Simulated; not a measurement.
Computed with DFT PBE, scalar-relativistic, plane waves, PAW. Cutoff 420 eV, Γ-centred 12×12×4 mesh (8-atom cell), Gaussian smearing of 0.02 eV, no spin polarisation.

Formation energies are uncorrected and refer to the elements' standard structures at the same level.

Question: Propose a candidate for a trigonal semiconductor with formula Al3InSb4, with a gap near 0.5 eV, a formation energy near −0.14 eV/atom and a density near 4.48 g/cm³, in a cell of 8 atoms.

Answer: Al3InSb4, space group P3m1 (No. 156). Around Al on its first site lie 4 Sb at 2.71–2.72 Å; around Al on its second site lie 4 Sb at 2.69–2.72 Å; In is surrounded by 4 Sb at 2.80–2.86 Å; around Sb on its first site lie 4 Al at 2.71–2.72 Å; 4 more sites not described.

```cif
data_structure
_symmetry_space_group_name_H-M 'P 1'
_symmetry_Int_Tables_number 1
_cell_length_a 4.4571
_cell_length_b 4.4571
_cell_length_c 14.7036
_cell_angle_alpha 90.000
_cell_angle_beta 90.000
_cell_angle_gamma 120.000
_cell_volume 252.97
loop_
_atom_site_label
_atom_site_type_symbol
_atom_site_fract_x
_atom_site_fract_y
_atom_site_fract_z
_atom_site_occupancy
Al1 Al 0.66667 0.33333 0.25579 1
Al2 Al 0.66667 0.33333 0.74399 1
Al3 Al 0.33333 0.66667 0.50018 1
In1 In 0.33333 0.66667 0.00192 1
Sb1 Sb 0.66667 0.33333 0.44015 1
Sb2 Sb 0.66667 0.33333 0.92716 1
Sb3 Sb 0.33333 0.66667 0.19662 1
Sb4 Sb 0.33333 0.66667 0.68439 1
```

The volume per atom is 31.62 Å³, the density is 4.48 g/cm³ and the energy over the elements is −0.140 eV/atom. The gap on the 12×12×4 mesh of the 8-atom cell is 0.54 eV.

The structure comes from a generated guess, relaxed at this level; another structure or a mixture of phases may lie lower. Other answers may fit too; this one was computed.

Spin–orbit coupling, which can matter for Sb, is left out. Kohn–Sham gaps at this level usually fall short of measured ones. The missing spin–orbit coupling can work the other way here. Symmetry constrained the relaxation, so the result can be a saddle point. Another cell of Al3InSb4 relaxed alike, in I-42m, lies 18 meV/atom lower, so this cell isn't the stable form at this level.

Wall times with 8 atoms in the input, where recorded: PBE single point, 4.2 s; PBE cell relaxation (3 runs), 35 s to 2.2 min each. They ran on one thread of AMD EPYC 9R45 (Zen 5). Launch command: `dft run input.yaml --threads 1 --pin off --max-ram 2560MiB --backend cpu --events-out ev --progress --plain --runs-dir out`. This isn't a like-for-like benchmark. The hosts were shared, and the program was a development build.
